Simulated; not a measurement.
# Zn8Ga16O33: the cost of one run

Method: density functional theory, PAW datasets, plane waves.

**1. The starting cell**

57 atoms (8 Zn, 16 Ga, 33 O); a = 8.340 Å, b = 8.340 Å, c = 8.340 Å, α = 90.00°, β = 90.00°, γ = 90.00°. All atoms were shaken off their sites by about 0.02 Å along each axis. Defect site 1: (0.494, 0.494, 0.381). Starting moments add up to 1 μB.

Plan of the steps: (2) PBEsol relaxation at the single k point (¼, ¼, ¼), on 8 threads of Intel Xeon Platinum 8488C; (3) r²SCAN single point at the single k point (¼, ¼, ¼), on 8 threads of Intel Xeon Platinum 8488C.

**2. PBEsol relaxation in the fixed cell**

Input file in.yaml:

```yaml
crystal:
  lattice:
    - [8.340016, 0.000000, 0.000000]
    - [0.000000, 8.340016, 0.000000]
    - [0.000000, 0.000000, 8.340016]
  atoms:
    - { symbol: Zn, position: [0.875200, 0.375683, 0.374451] }
    - { symbol: Zn, position: [0.375946, 0.874678, 0.375849] }
    - { symbol: Zn, position: [0.375628, 0.372607, 0.875498] }
    - { symbol: Zn, position: [0.124181, 0.130419, 0.124355] }
    - { symbol: Zn, position: [0.875735, 0.876727, 0.877718] }
    - { symbol: Zn, position: [0.625554, 0.632060, 0.119808] }
    - { symbol: Zn, position: [0.628298, 0.127679, 0.622670] }
    - { symbol: Zn, position: [0.129949, 0.626552, 0.625059] }
    - { symbol: Ga, position: [0.496390, 0.000110, 0.998184] }
    - { symbol: Ga, position: [0.748374, 0.250087, 0.999710] }
    - { symbol: Ga, position: [0.751657, 0.996165, 0.254391] }
    - { symbol: Ga, position: [0.995969, 0.501386, 0.997577] }
    - { symbol: Ga, position: [0.247715, 0.753888, 0.001692] }
    - { symbol: Ga, position: [0.997591, 0.000005, 0.501688] }
    - { symbol: Ga, position: [0.504194, 0.500553, 0.560782], spin: 0.111 }
    - { symbol: Ga, position: [0.248905, 0.249417, 0.501628] }
    - { symbol: Ga, position: [0.253329, 0.502522, 0.245079], spin: 0.111 }
    - { symbol: Ga, position: [0.500876, 0.250030, 0.249517], spin: 0.111 }
    - { symbol: Ga, position: [0.749239, 0.752937, 0.499791] }
    - { symbol: Ga, position: [0.249514, 0.996506, 0.750363] }
    - { symbol: Ga, position: [0.752996, 0.501573, 0.751171] }
    - { symbol: Ga, position: [0.002227, 0.750679, 0.244037] }
    - { symbol: Ga, position: [0.000340, 0.248521, 0.755415] }
    - { symbol: Ga, position: [0.498155, 0.748989, 0.746849] }
    - { symbol: O, position: [0.511375, 0.010598, 0.242840] }
    - { symbol: O, position: [0.737538, 0.241084, 0.239816] }
    - { symbol: O, position: [0.512623, 0.239485, 0.007286] }
    - { symbol: O, position: [0.738664, 0.012193, 0.008371] }
    - { symbol: O, position: [0.012840, 0.509972, 0.234105] }
    - { symbol: O, position: [0.238890, 0.742479, 0.234527] }
    - { symbol: O, position: [0.011900, 0.739278, 0.011830] }
    - { symbol: O, position: [0.237391, 0.509022, 0.009906] }
    - { symbol: O, position: [0.013986, 0.012056, 0.737218] }
    - { symbol: O, position: [0.238049, 0.239010, 0.741873] }
    - { symbol: O, position: [0.010553, 0.235956, 0.511364] }
    - { symbol: O, position: [0.237194, 0.009703, 0.510503] }
    - { symbol: O, position: [0.264817, 0.261462, 0.261407] }
    - { symbol: O, position: [0.487153, 0.490856, 0.208092], spin: 0.111 }
    - { symbol: O, position: [0.485781, 0.263083, 0.491731], spin: 0.111 }
    - { symbol: O, position: [0.264000, 0.492506, 0.486340], spin: 0.111 }
    - { symbol: O, position: [0.507246, 0.513311, 0.737242] }
    - { symbol: O, position: [0.741753, 0.739343, 0.737429] }
    - { symbol: O, position: [0.512681, 0.739015, 0.514545], spin: 0.111 }
    - { symbol: O, position: [0.740253, 0.513297, 0.514714], spin: 0.111 }
    - { symbol: O, position: [0.762415, 0.759376, 0.257348] }
    - { symbol: O, position: [0.987365, 0.991103, 0.258253] }
    - { symbol: O, position: [0.991485, 0.757533, 0.486827] }
    - { symbol: O, position: [0.760415, 0.996144, 0.489870] }
    - { symbol: O, position: [0.762104, 0.259350, 0.761286] }
    - { symbol: O, position: [0.985502, 0.487756, 0.760856] }
    - { symbol: O, position: [0.986460, 0.258540, 0.990146] }
    - { symbol: O, position: [0.763615, 0.487411, 0.986327] }
    - { symbol: O, position: [0.261061, 0.761497, 0.760834] }
    - { symbol: O, position: [0.489867, 0.987981, 0.761119] }
    - { symbol: O, position: [0.488202, 0.763286, 0.988739] }
    - { symbol: O, position: [0.262462, 0.992153, 0.994386] }
    - { symbol: O, position: [0.493543, 0.495386, 0.379889], spin: 0.111 }
  symmetry: { detect: false }
kpoints:
  mp_grid: { grid: [1, 1, 1], shift: [0.25, 0.25, 0.25] }
hamiltonian:
  xc: pbesol
total_charge: -1
magnetization:
  spin_polarized: true
scf:
  occupations: { method: fermi_dirac, width: 0.01 }
relax:
  f_tol: 0.03
  max_steps: 80
  escape_saddle: false
  adjacent_minimum: "off"
output:
  forces: true
  eigenvalues: true
  populations: true
  charged_corrections: { epsilon: 10.4 }
```

Launch:

```sh
dft run in.yaml --threads 8 --pin off --max-ram 15200MiB --runs-dir r --events-out ev --progress --plain
```

**Question.** How long does this run take on 8 threads of Intel Xeon Platinum 8488C, shared host, and how much memory does it need?

About 2 min, with a peak of 2.3 GiB.
